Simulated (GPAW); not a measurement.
The system is Hf.

```
Hf
1.0
     2.91381    0.00000    0.00000
     0.00000    2.91381    0.00000
     0.00000    0.00000    2.91381
Hf
1
Direct
  0.50000 0.50000 0.50000
```

The cell was built by a generator and needn't be a form met in nature.

```yaml
Program: GPAW 26.7.0
Task: relaxation of cell and atoms
Functional: revPBE
Dispersion: D3(BJ)+ATM
Potentials_or_basis: the program's PAW data sets (release 1.2.1) made for this functional
Cutoff: 600 eV
Basis: pw
k_mesh: 9 × 9 × 9
Occupations: fermi-dirac, width 0.05 eV
Spin: no spin polarisation
```

At the start: pressure -2.0 GPa; volume 24.74 Å³/atom.

Where does the relaxation end?

Over 3 steps the energy falls by 4.2 meV/atom and the volume is 24.07 Å³/atom (-2.7 %); space group Pm-3m (No. 221, to 0.05 Å).

The path:
| step | energy change (eV) | largest force (eV/Å) | pressure (GPa) | volume (Å³) |
| --- | --- | --- | --- | --- |
| 1 | 0.0000 | 0.0000 | -2.01 | 24.74 |
| 2 | -0.0031 | 0.0000 | -1.04 | 24.41 |
| 3 | -0.0042 | 0.0000 | 0.01 | 24.07 |

Final structure:
```
Hf
1.0
     2.88743    0.00000    0.00000
     0.00000    2.88743    0.00000
     0.00000    0.00000    2.88743
Hf
1
Direct
  0.50000 0.50000 0.50000
```

Caveat: the real-space grid changes only in steps as the cell moves; pairwise dispersion overbinds metals, which lowers pressure and volume.

The GPAW run behind this took 19 s of wall time on one thread of Arm Neoverse V2. The host was shared, so the time is rough.
